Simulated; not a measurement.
# BN: a single-point run

Aim: a sound single-point run of BN. The structure is shown as the input types it. The cell is built on a prototype (CsCl type) and needn't be the phase found in nature.

Program: an electronic-structure code. Level of theory: density functional or hybrid calculation with the settings of its input, plane waves (as first typed). These are calculated values, not measurements.

4 further runs of the same task are left out: 1 for a known fault of the program, 3 that didn't finish.

**1. Starting point**

It takes space group Pm-3m (No. 221, cubic). Conventional cell: a = 2.315 Å, b = 2.315 Å, c = 2.315 Å, α = 90.00°, β = 90.00°, γ = 90.00°. B (site symmetry m-3m) is surrounded by 8 N at 2.00 Å. Around N (site symmetry m-3m) lie 8 B at 2.00 Å.

Structure file:

```
CELL_PARAMETERS angstrom
2.31480 0.00000 0.00000
0.00000 2.31480 0.00000
0.00000 0.00000 2.31480
ATOMIC_POSITIONS crystal
B 0.00000 0.00000 0.00000
N 0.50000 0.50000 0.50000
```

**2. Input and run**

input.yaml

```yaml
crystal:
  lattice:
    - [2.3148041895, 0.0, 0.0]
    - [0.0, 2.3148041895, 0.0]
    - [0.0, 0.0, 2.3148041895]
  atoms:
    - { symbol: B, position: [0.0, 0.0, 0.0] }
    - { symbol: "N", position: [0.5, 0.5, 0.5] }
kpoints:
  mp_grid: { grid: [6, 6, 6] }
hamiltonian:
  xc: hse06
scf:
  occupations: { method: fermi_dirac, width: 0.02 }
  n_extra_bands: 4
  convergence: { dr2_threshold: 1.0 }
  max_iter: 67
output:
  forces: true
  stress: true
  eigenvalues: true
```

Started as:

```bash
$ dft run input.yaml --threads 4 --pin off --max-ram 3686MiB --backend cpu --events-out ev --progress --plain --runs-dir out
```

What happens when this is run?

The run converged and reported no error, with warnings (filled band counts differ across k points, force scf threshold loose, stress exchange threshold loose). Its log warns: «scf.convergence.dr2_threshold = 1e0 eV is looser than this run's default, which is 1e-7 eV or tighter. The error in the forces grows as the threshold's square root ...»

The threshold asked is loose, but the program put off the close and ended at dr2 = 1.0e-9, so little accuracy was lost here.

The test: delete scf.convergence.dr2_threshold (the default then holds).

Run times: of two timed runs behind this (inputs of 2 atoms), the shorter needed 6.5 s of wall time and the longer 6.7 s, on 4 threads of Arm Neoverse V1. Of these: HSE06 single point, 6.5 s. The hosts were shared, and the program was a development build.
